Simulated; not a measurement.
Computed with an electronic-structure code, DFT PBE, scalar-relativistic, plane waves, PAW. All cells share a 420 eV cutoff and Γ-centred k meshes spaced about 0.3 Å⁻¹ or finer (0.25 for metals, 2π included). No spin polarisation.

Temperature and zero-point effects are left out.

Compare these two cells of Cd3Te2, each relaxed at this level.

A.

```cif
data_structure
_symmetry_space_group_name_H-M 'P6_3/mmc'
_symmetry_Int_Tables_number 194
_cell_length_a 4.3960
_cell_length_b 4.3960
_cell_length_c 18.9842
_cell_angle_alpha 90.000
_cell_angle_beta 90.000
_cell_angle_gamma 120.000
_cell_volume 317.71
loop_
_atom_site_label
_atom_site_type_symbol
_atom_site_symmetry_multiplicity
_atom_site_Wyckoff_symbol
_atom_site_fract_x
_atom_site_fract_y
_atom_site_fract_z
_atom_site_occupancy
Cd1 Cd 4 f 0.33333 0.66667 0.82206 1
Cd2 Cd 2 a 0.00000 0.00000 0.00000 1
Te1 Te 4 f 0.66667 0.33333 0.90743 1
```

B.

```cif
data_structure
_symmetry_space_group_name_H-M 'P-3m1'
_symmetry_Int_Tables_number 164
_cell_length_a 4.6765
_cell_length_b 4.6765
_cell_length_c 9.9876
_cell_angle_alpha 90.000
_cell_angle_beta 90.000
_cell_angle_gamma 120.000
_cell_volume 189.16
loop_
_atom_site_label
_atom_site_type_symbol
_atom_site_symmetry_multiplicity
_atom_site_Wyckoff_symbol
_atom_site_fract_x
_atom_site_fract_y
_atom_site_fract_z
_atom_site_occupancy
Cd1 Cd 2 d 0.33333 0.66667 0.60401 1
Cd2 Cd 1 a 0.00000 0.00000 0.00000 1
Te1 Te 2 d 0.66667 0.33333 0.70213 1
```

Problem. Which would you expect to be lower, and how large is the difference?

Solution. A is lower, by 50 meV/atom. A has space group P6_3/mmc (No. 194), 31.8 Å³/atom and no gap on its mesh; B has space group P-3m1 (No. 164), 37.8 Å³/atom and a gap of 0.23 eV. Counting Te atoms around Cd (those within 1.25 times the shortest such distance or 1.15 times the sum of covalent radii, 1.27 where that leaves under three; the shortest distance is added where it exceeds 1.18 times the sum of covalent radii; a slash parts the counts of unlike sites), A has Cd 3/6 and B has Cd 4/6 from 4.0 Å. The denser one is the lower, and pressure would at first widen the difference. In A, Cd on a site of symmetry 3m has 1 Cd at 2.74 Å and 3 Te at 3.01 Å; around Cd on a site of symmetry -3m lie 6 Te at 3.09 Å; Te is surrounded by 6 Cd at 3.01–3.09 Å. In B, Cd on a site of symmetry 3m is surrounded by 3 Te at 2.87 Å, 1 Te at 3.06 Å and 3 Cd at 3.41 Å; Cd on a site of symmetry -3m has 6 Te at 4.02 Å (long against covalent radii, as for large ions); Te is surrounded by 3 Cd at 2.87 Å, 1 Cd at 3.06 Å and 3 Cd at 4.02 Å. Both come from trial cells of a structure search, whose lowest cell (P-4m2, 41.1 Å³/atom) lies 21 meV/atom below the lower of the two.

Weakly bound directions are ill-defined at this level, which has no dispersion term (P-3m1), and this can change margins and order among such cells. Spin–orbit coupling, which can matter for Te, is left out. Kohn–Sham gaps at this level usually fall short of measured ones. The missing spin–orbit coupling can work the other way here. Small gaps are read on the mesh alone, and bands can cross between its points. Cells relaxed within their symmetry can be saddle points. Some types were kept out of the candidates beforehand, so the set may lack a known form.

Time and hardware: 3 of the runs behind this (PBE cell relaxation; inputs of 5 to 10 atoms) took 83 s to 5.8 min of wall time each, on one thread of Arm Neoverse V2. Launch command: `dft run input.yaml --threads 1 --pin off --max-ram 2560MiB --backend cpu --events-out ev --progress --plain --runs-dir out`. The hosts were shared with other jobs. The program was a development build.
